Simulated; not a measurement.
Input

```yaml
crystal:
  lattice:
    - [0.0, 3.0785126925, 3.0785126925]
    - [3.0785126925, 0.0, 3.0785126925]
    - [3.0785126925, 3.0785126925, 0.0]
  atoms:
    - { symbol: Ag, position: [0.125, 0.125, 0.125] }
    - { symbol: Ag, position: [0.875, 0.875, 0.875] }
hamiltonian:
  xc: revpbe
  pseudopotentials:
    kind: paw
    paw:
      Ag: "pseudopotentials/Ag.paw"
basis:
  ecutwfc: 420
  fft_grid_basis: typed
kpoints:
  mp_grid: { grid: [10, 10, 10], shift: [0, 0, 0] }
magnetization:
  spin_polarized: false
scf:
  occupations: { method: fermi_dirac, width: 0.1 }
  lower_state_search: "off"
output:
  stress: true
```

Terminal output

```
Engine: dft, aarch64-unknown-linux-gnu
Pseudopotentials: kind: paw
Pseudopotential: Ag, paw, valence charge 19, recommended cutoff 420 eV (normal) 
Functional definition: revPBE
  parameter kappa = 1.245
  parameter beta = 0.06672455060314922
  exchange = pbe_x(kappa = kappa, mu = beta*pi^2/3)
  correlation = pbe_c(beta = beta)
Crystal: 2 atoms, lattice volume = 58.352 Å³
Basis set: ecut = 420 eV, 1139 PW (Γ)
Bands: 23, of which v1, the nominal top of the filled ones, is band 19 counted from 1 (18 counted from 0)
Symmetry: 48 space group operations
Space group: Fd-3m (ITA 227), of the structure as read, at distance tolerance 3.9e-5 Å
k-points: 47 of 1000
Non-local potential: Ag, projectors of the file, l = 0: 3, l = 1: 2, l = 2: 2, l = 3: 1
PAW form: soft (Blöchl's): semilocal exchange-correlation on the pseudo side does not see the compensation charge
PAW frozen core: Ag, regenerated for the run's functional, and the local potential with it (the file was generated under x = pbe(κ = 0.804, μ = 0.2195149727645171), c = pbe(β = 0.06672455060314922))
PAW one-centre angular grid: Ag, 590 points (default); XC on 64 Gauss nodes
Initial density: superposition of atomic densities (neutral atoms: chi_scale 0, normalization atom), corrected by the library's trained network
Initial wavefunctions: pseudopotential atomic-orbital guess
Functional: x = revpbe(κ = 1.245, μ = 0.2195149727645171), c = pbe(β = 0.06672455060314922)
SCF iter   1: F=—  HF=-15191.067254 eV  |F-HF|=—  |Δ(HF+E_count)|=         —  Δρ=4.48e-3  dr2=1.26e-2  ethr=1.77e-3  ⟨swp⟩=5.5  Hψ=4077  notcnv=0
SCF iter   2: F=—  HF=-15191.066280 eV  |F-HF|=—  |Δ(HF+E_count)|=   9.74e-4  Δρ=2.77e-3  dr2=3.13e-3  ethr=3.32e-5  ⟨swp⟩=2.6  Hψ=2261  notcnv=0
SCF iter   3: F=—  HF=-15191.065354 eV  |F-HF|=—  |Δ(HF+E_count)|=   9.26e-4  Δρ=5.33e-4  dr2=5.45e-5  ethr=8.25e-6  ⟨swp⟩=2.0  Hψ=1614  notcnv=0
SCF iter   4: F=—  HF=-15191.065394 eV  |F-HF|=—  |Δ(HF+E_count)|=   4.00e-5  Δρ=5.16e-5  dr2=5.58e-7  ethr=1.43e-7  ⟨swp⟩=2.0  Hψ=1975  notcnv=0
SCF iter   5: F=—  HF=-15191.065396 eV  |F-HF|=—  |Δ(HF+E_count)|=   1.74e-6  Δρ=2.03e-5  dr2=1.29e-7  ethr=1.47e-9  ⟨swp⟩=2.0  Hψ=1592  notcnv=0
SCF iter   6: F=-15191.065396 eV  HF=-15191.065396 eV  |F-HF|=1.48e-9  |Δ(HF+E_count)|=   5.88e-7  Δρ=2.16e-6  dr2=1.80e-9  ethr=2.63e-10  ⟨swp⟩=4.0  Hψ=3582  notcnv=0
SCF 1 converged in 6 iterations: F = -15191.065396 eV  dr2 = 1.80e-9
SCF converged after 6 iterations
Free energy (F): -15191.065396 eV
Harris-Foulkes:  -15191.065396 eV  (|F-HF|=1.48e-9)
Internal energy: -15191.047400 eV  (E = F + TS)
E sigma→0 (E₀):  -15191.056398 eV
Entropy (-TS):   -0.017996 eV (-8.998 meV/atom)
Fermi energy:    8.220719 eV
--- Per-component energies (eV) ---
  E_band       = -791.273669
  E_kinetic    = 1056.060428
  E_local      = -6632.682639  (includes V_loc(G=0)·N_el)
  E_nonlocal   = 160.291439
  E_hartree    = 2959.461839
  E_xc         = -368.136777
  E_vxc        = -466.600856  (∫ρ·V_xc dr)
  E_paw        = -7817.901278  (= ΣΔE_a)
  E_vpaw       = -827.264630  (= ΣTr[D̂ρ^β])
  E_aug_tail   = 0.000655  (compensation charges beyond the density's cutoff)
  E_ewald      = -4547.982148
  E_core_change = -0.158919  (= ΣΔE_core)
  E_smearing   = -0.017996  (= −TS)
  E_closure    = -0.000000  (closes the sum)
  Σ components = -15191.065396   (vs F -15191.065396, Δ=0.00e0)
--- Stress (GPa, compression-positive) ---
        2.517015       0.000000       0.000000
       -0.000000       2.517015       0.000000
        0.000000       0.000000       2.517015
  P = ⅓ Tr σ = 2.5170 GPa (25.170 kbar)
```

Time and hardware: the revPBE equation of state behind this (2 atoms in its input) took 2.1 s on 2 threads of Arm Neoverse N1. The host was shared with other jobs. The program was a development build.
